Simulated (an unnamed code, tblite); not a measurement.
## A script for TlI (GFN1-xTB)

These are simulated results from tblite 0.8.0, not measurements. The cell was built from a prototype and was relaxed with r2SCAN in plane waves (unnamed code). Not every such cell is a known phase. All runs are without spin polarisation.

The symmetry is P6_3/mmc (No. 194, hexagonal); a = 5.987 Å, c = 7.031 Å in the conventional setting, 54.55 Å³ an atom. Around Tl lie 5 I at 3.46–3.52 Å; around I lie 5 Tl at 3.46–3.52 Å.

tblite solves periodic systems at the zone centre alone, so the script builds a cluster of 2×2×2 conventional cells (32 atoms), which folds in a coarse mesh of k points.

The script, run.py:

```python
import json
from ase import Atoms
from ase.build import make_supercell
from ase.units import Bohr, GPa, Hartree
from tblite.interface import Calculator

atoms = Atoms(['Tl', 'Tl', 'I', 'I'],
              cell=[[5.98658163, 0.0, 0.0], [-2.99329082, 5.18453178, 0.0], [0.0, 0.0, 7.03075702]],
              scaled_positions=[[0.333333333, 0.666666667, -0.062490243], [0.666666667, 0.333333333, 0.437509757], [0.333333333, 0.666666667, 0.437490243], [0.666666667, 0.333333333, 0.937490243]],
              pbc=True)
cluster = make_supercell(atoms, [[2, 0, 0], [0, 2, 0], [0, 0, 2]])
calc = Calculator('GFN1-xTB', cluster.numbers, cluster.positions / Bohr, lattice=cluster.cell[:] / Bohr, periodic=cluster.pbc)
calc.set('temperature', 0.02 / Hartree)
calc.set('max-iter', 150)
res = calc.singlepoint()
levels = res.get('orbital-energies') * Hartree
nv = round(res.get('orbital-occupations').sum() / 2)
cells = len(cluster) // len(atoms)
out = {'energy_per_cell': res.get('energy') * Hartree / cells, 'homo': levels[nv - 1], 'lumo': levels[nv],
       'stress': (-res.get('virial') * Hartree / cluster.get_volume() / GPa).tolist(), 'charges': res.get('charges')[:len(atoms)].tolist(), 'electrons': 2 * nv / cells}
json.dump(out, open('results.json', 'w'))
for key, value in out.items():
    print(key, value)
```

Command: `python run.py`.

Output:

```
------------------------------------------------------------
  cycle        total energy    energy error   density error
------------------------------------------------------------
      1     -83.69567959436  -8.3545276E+01   2.5758037E-01
      2     -83.81439489797  -1.1871530E-01   2.5185581E-01
      3     -84.51678824533  -7.0239335E-01   3.0524304E-02
      4     -84.52195870646  -5.1704611E-03   2.4625753E-02
      5     -84.52890574589  -6.9470394E-03   8.7967357E-04
      6     -84.52891440741  -8.6615154E-06   3.1854074E-04
      7     -84.52891532348  -9.1607383E-07   6.5872170E-05
      8     -84.52891537417  -5.0693799E-08   7.3540463E-07
------------------------------------------------------------

energy_per_cell -287.5186183084651
homo -10.056861008348445
lumo -6.36821423620881
stress [[-3.946007454618243, -2.719416556261314e-05, -3.788755207676304e-07], [-2.719416556263075e-05, -3.9460388776311746, 2.1874388000189003e-07], [-3.7887552076292953e-07, 2.187438800031054e-07, -0.09238583846585764]]
charges [0.1414682604192361, 0.14146826104951582, -0.14146519183740563, -0.14146073812756316]
electrons 20.0
```

The cycle table is in hartree for the whole cluster, and the lines after it are in eV (the energy for one cell). The printed stress is in GPa and positive in compression, and the pressure is its mean diagonal.

GFN1-xTB gives a gap of 3.69 eV. On the same cell, plane-wave PBE (unnamed code, 6×6×4 k points and the special points) gives a gap of 2.81 eV and r2SCAN a gap of 3.22 eV; on shared hosts these took about 7.6 and 19 core-seconds on the 4-atom cell. Spin-orbit coupling, left out in all these runs, can cut or reorder the gap by tenths of an eV, up to about 1 eV with Pb or Bi. xTB was fitted to molecules, so gaps, charges and pressures of solids can be far off, and the gap also depends on the size of the cluster.

The same script was run on cells scaled at fixed shape and fractional coordinates:

| volume (Å³/atom) | energy (meV/atom) | pressure (GPa, positive in compression) | gap (eV) |
| --- | --- | --- | --- |
| 48.01 | -55.5 | 0.53 | 3.84 |
| 51.28 | -44.4 | -1.50 | 3.77 |
| 54.55 | 0.0 | -2.66 | 3.69 |
| 57.83 | 62.3 | -3.66 | 3.59 |
| 61.10 | 147.6 | -4.52 | 3.49 |

The pressure crosses zero near 48.9 Å³/atom, but the curve is too rough for a fit.

xTB was fitted mostly to molecules, and a small cluster samples few k points, so gaps, pressures and kinks along a curve can be far from a solid's.

Spin-orbit coupling is left out; in compounds of Pb, Bi, Tl or Hg it can lower a gap by up to about 1 eV, split its edges or invert the bands.
